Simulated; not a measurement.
**Guessed and relaxed cells of Cd3S2**

The guess for Cd3S2 was made by a generator: random cell by space group and Wyckoff sites (P6/mmm, No. 191). Lengths were set from tabulated atomic sizes, so they are only a guess.

start:

Space group P6/mmm (No. 191). a = 4.462 Å, b = 4.462 Å, c = 6.763 Å, α = 90.00°, β = 90.00°, γ = 120.00°
```json
{"atom": "Cd", "site": "3f", "symmetry": "mmm", "x": "0.5000", "y": "0.0000", "z": "0.0000"}
{"atom": "S", "site": "2e", "symmetry": "6mm", "x": "0.0000", "y": "0.0000", "z": "0.1987"}
```

All numbers below come from DFT PBE, scalar-relativistic, plane waves, PAW. Cutoff 420 eV, Gaussian smearing, Γ-centred meshes. Cell and atoms relax first on a coarse mesh and then on a finer one. In between, the cell is made exact in the group found at 0.06 Å. In metals the finer mesh still leaves noise of several meV/atom or more. The steps can't lower the symmetry of their start. No spin polarisation.

end:

Space group P6/mmm (No. 191). a = 5.631 Å, b = 5.631 Å, c = 5.215 Å, α = 90.00°, β = 90.00°, γ = 120.00°
```tsv
atom	site	symmetry	x	y	z
Cd	3f	mmm	0.5000	0.0000	0.0000
S	2e	6mm	0.0000	0.0000	0.2995
```

The symmetry stays P6/mmm (No. 191). The volume per atom grows by 22.8 %, from 23.3 to 28.6 Å³. The shortest distance goes from 2.23 Å (Cd–Cd) to 2.09 Å (S–S). The ratio c/a of the conventional cell changes by a factor of 0.61. The energy falls by about 2.3 eV/atom (the start's value is from the coarse mesh).

```yaml
Volume_per_atom: 28.64 Å³
Density: 4.65 g/cm³
Formation_energy: +0.03 eV/atom
Gap_on_the_12×12×8_mesh_of_the_5-atom_cell: 0 eV (a metal)
```

Formation energies are uncorrected and refer to the elements' standard structures at the same level. It can't be a ground state, since the elements alone are lower.

The last run used Gaussian smearing of 0.10 eV. The k mesh leaves some 4 meV/atom of noise in the energy of each metallic cell. The reference form of S is held partly by dispersion forces, which this level lacks. Symmetry constrained the relaxation, so the result can be a saddle point. In all, the 3 runs took 3 min on 1 thread of Intel(R) Xeon(R) Platinum 8488C (Sapphire Rapids), with other jobs on the host. Another cell of Cd3S2 relaxed alike, in P-3m1, lies 0.34 eV/atom lower, so this cell isn't the stable form at this level.
